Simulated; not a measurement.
# Mo₂N at a changed volume: ⁹⁷Mo nuclear quadrupole resonance

Cell: an entry of the Crystallography Open Database (COD), relaxed with PBE at fixed cell and then changed (volume scaled by 0.98, ions relaxed).

```cif
data_Mo2N
_symmetry_space_group_name_H-M 'I4_1/amd:1'
_symmetry_Int_Tables_number 141
_cell_length_a 4.1718
_cell_length_b 4.1718
_cell_length_c 7.9463
_cell_angle_alpha 90.000
_cell_angle_beta 90.000
_cell_angle_gamma 90.000
loop_
_atom_site_label
_atom_site_type_symbol
_atom_site_symmetry_multiplicity
_atom_site_Wyckoff_symbol
_atom_site_fract_x
_atom_site_fract_y
_atom_site_fract_z
Mo Mo 8 e 0.0000 0.0000 0.2615
N N 4 a 0.0000 0.0000 0.0000
```

One atom of each set is listed; the run and its k-mesh use a cell of 6 atoms with edges of 4.95, 4.95, 4.95 Å.

Computed with an electronic-structure code: DFT, PBE, plane waves and PAW, scalar-relativistic, 420 eV cutoff, Γ-centred 16×16×16 k-points, Fermi–Dirac smearing 0.05 eV.

⁹⁷Mo: I = 5/2, Q = 255.0 mb (year-2017 value). Static lattice, zero field.

Task: The simulated lines lie at 5.36, 7.81 MHz. What are |C_Q|, η and |V_zz| at Mo?

Result: For I = 5/2 and η = 0 the lines are 3|C_Q|/20 and twice that; η pulls their ratio below 2. Here |C_Q| = 27.5 MHz, η = 0.56 and |V_zz| = 4.46 × 10²¹ V/m². The calculation gives V_zz negative; the lines don't show the sign. The site has 3 N at 2.08–2.09 Å.

At Mo V_zz stands upright on the plane through its three neighbours (within 1°).

With no gap above 0.1 eV, as in a metal, the gradients can converge slowly in k. Without spin–orbit coupling (the program notes it for Mo) the gradients can shift by some per cent, and by up to a factor of two, as the program warns. At this changed cell the PBE pressure is 17 GPa.

The run behind this (6 atoms in its input) needed 86 s (wall time) on one thread of Intel Xeon 6975P-C (Granite Rapids), with a peak memory of 1.1 GiB. The command was `dft run input.yaml --threads 1 --pin off --max-ram 3072MiB --backend cpu --events-out ev --progress --plain --runs-dir out`. The host was shared, and the program was a development build.
